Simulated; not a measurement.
Two-dimensional C (flat honeycomb layer)

A guessed layer is relaxed in its plane on PAW files, symmetry kept. The start:

```
C
1.0
     2.52741    0.00000    0.00000
    -1.26370    2.18880    0.00000
     0.00000    0.00000   22.00000
C
2
Direct
  0.33333 0.66667 0.50000
  0.66667 0.33333 0.50000
```

Computed with an electronic-structure code; functional PBE, scalar-relativistic. Settings: a Γ-centred 21×21×1 k mesh, Fermi–Dirac smearing of 0.05 eV, no spin polarisation. Methods: LAPW: all electrons, basis error target 1 meV/atom; PAW: frozen-core files, cutoff 420 eV.

The relaxation takes a 18×18×1 mesh and no images along the normal. Single points take 16 Å of vacuum and a dipole correction. Whether the layer is stable against distortions or other structures wasn't tested.

**Question.** What geometry does it relax to?

**Answer.** a = 2.467 Å, flat, shortest distance 1.424 Å. LAPW, relaxing on from there, ends at a = 2.467 Å. The cell:
```
CELL_PARAMETERS angstrom
2.46651 0.00000 0.00000
-1.23326 2.13606 0.00000
0.00000 0.00000 16.00000
ATOMIC_POSITIONS crystal
C 0.33333 0.66667 0.50000
C 0.66667 0.33333 0.50000
```

**Question.** What are its gap and its levels against the vacuum?

**Answer.** LAPW: no gap, work function 4.25 eV. PAW: no gap, work function 4.25 eV.

**Question.** How does its energy compare with the elements (C graphite)?

**Answer.** It lies at +0.001 eV/atom by LAPW and 0.000 eV/atom by PAW. PBE lacks dispersion, which leaves layered or molecular solids underbound, be they references or the compound itself.

**Question.** Both vectors of the plane are scaled by 0.95, heights and fractions held. What does LAPW give?

**Answer.** The energy rises by 193.6 meV/atom, the mean stress in the plane is 26.5 N/m (positive in compression), and the sheet is: no gap, work function 3.77 eV. Read as harmonic, ΔE/(A·ε²) = C11 + C12 ≈ 470 N/m with the atoms clamped, a rough figure, since a strain of this size isn't harmonic.

**Question.** A field of 0.5 V/Å is applied along the normal, atoms held. What follows?

**Answer.** LAPW finds an induced dipole of 0.0303 e·Å a cell (PAW 0.0303), that is 2.08 Å for 4πα over the area, against 0.00 Å between the outer atoms; the gap is zero (PAW zero).

Time and hardware: 8 timed runs behind this (inputs of 2 atoms) took 5.3 to 61 s of wall time each (median 35 s), on one thread of Intel Xeon Platinum 8259CL (Skylake/Cascade Lake). Launch command: `dft run input.yaml --threads 1 --pin off --max-ram 3584MiB --backend cpu --events-out ev --progress --plain --runs-dir out`. The hosts were shared with other jobs. The program was a development build.
